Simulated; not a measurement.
Level of theory: DFT PBE, scalar-relativistic, plane waves, PAW. Settings: cutoff 420 eV, Γ-centred meshes spaced at most about 0.3 Å⁻¹, and about 0.25 Å⁻¹ or finer for metals (2π included), Gaussian smearing. No spin polarisation.

Temperature and zero-point effects are left out.

Question: Which of these relaxed structures of SrZr5O is the lowest in energy?
A. Space group Cmmm (No. 65), orthorhombic, a = 5.117 Å, b = 9.094 Å, c = 6.612 Å. Sr has 2 O at 2.56 Å and 14 Zr at 3.31–3.53 Å; Zr on a site of symmetry m is surrounded by 1 O at 2.27 Å, 4 Zr at 2.94–3.16 Å, 4 Zr at 3.35–3.46 Å and 3 Sr at 3.42–3.53 Å; Zr on a site of symmetry mmm is surrounded by 2 Sr at 3.31 Å and 12 Zr at 3.35–3.46 Å; around O lie 4 Zr at 2.27 Å and 2 Sr at 2.56 Å.
B. Space group P4/nmm (No. 129), tetragonal, a = 3.777 Å, c = 21.360 Å. Around Sr lie 5 O at 2.61–2.67 Å, 4 Zr at 3.50 Å, 8 Sr at 3.69–3.78 Å and 1 Zr at 3.87 Å; around Zr on its first site lie 10 Zr at 3.11–3.21 Å and 4 Zr at 3.78 Å; Zr on its second site is surrounded by 1 O at 2.19 Å, 5 Zr at 3.12–3.18 Å, 4 Sr at 3.50 Å and 4 Zr at 3.78 Å; around O lie 1 Zr at 2.19 Å and 5 Sr at 2.61–2.67 Å; 3 more sites not described.

Answer: B. The other, A, lies 122 meV/atom higher. Counting Sr or Zr atoms around O (for each partner element, those within 1.25 times its shortest distance or 1.15 times the sum of covalent radii, where it is the nearest in units of that sum or under 1.3): B has O 6; A has O 6. Both come from invented guesses.

Cells relaxed within their symmetry can be saddle points. Some candidate types were left out of the draw beforehand, so a known form may be missing.
